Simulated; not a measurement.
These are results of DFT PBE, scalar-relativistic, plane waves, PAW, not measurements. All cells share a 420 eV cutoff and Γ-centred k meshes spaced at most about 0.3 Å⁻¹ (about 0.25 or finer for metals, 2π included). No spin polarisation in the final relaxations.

Temperature and zero-point effects are left out. All come from trial cells, and lower structures may exist.

Problem. These unrelaxed guesses for CdHg3Te4 are each relaxed within their symmetry. Order them by the energy at which they end, lowest first.
A.

```
Cd Hg Te
1.0
     4.41480    0.00000    0.00000
     0.00000    4.41480    0.00000
     0.00000    0.00000   12.48693
Cd Hg Te
1 3 4
Direct
  0.50000 0.50000 0.00000
  0.00000 0.00000 0.75000
  0.00000 0.00000 0.25000
  0.50000 0.50000 0.50000
  0.50000 0.00000 0.87500
  0.00000 0.50000 0.12500
  0.50000 0.00000 0.37500
  0.00000 0.50000 0.62500
```

B.

```
Cd Hg Te
1.0
    -3.12173    3.12173    6.24347
     3.12173   -3.12173    6.24347
     3.12173    3.12173   -6.24347
Cd Hg Te
1 3 4
Direct
  0.50000 0.50000 0.00000
  0.00000 0.00000 0.00000
  0.75000 0.25000 0.50000
  0.25000 0.75000 0.50000
  0.75000 0.75000 0.00000
  0.25000 0.25000 0.00000
  0.50000 0.00000 0.50000
  0.00000 0.50000 0.50000
```

Solution. A (ends in P-4m2, 0 meV/atom), B (ends in I4/mmm, 155 meV/atom).

Spin–orbit coupling, which can matter for Hg and Te, is left out. Cells relaxed within their symmetry can be saddle points. Some types were kept out of the candidates beforehand, so the set may lack a known form.

Cost: of two of the runs behind this (PBE cell relaxation; inputs of 8 atoms), the shorter took 2.9 min of wall time and the longer 3.4 min, on one thread of Intel Xeon 6975P-C (Granite Rapids). Launch command: `dft run input.yaml --threads 1 --pin off --max-ram 2560MiB --backend cpu --events-out ev --progress --plain --runs-dir out`. The hosts were shared with other jobs. The program was a development build.
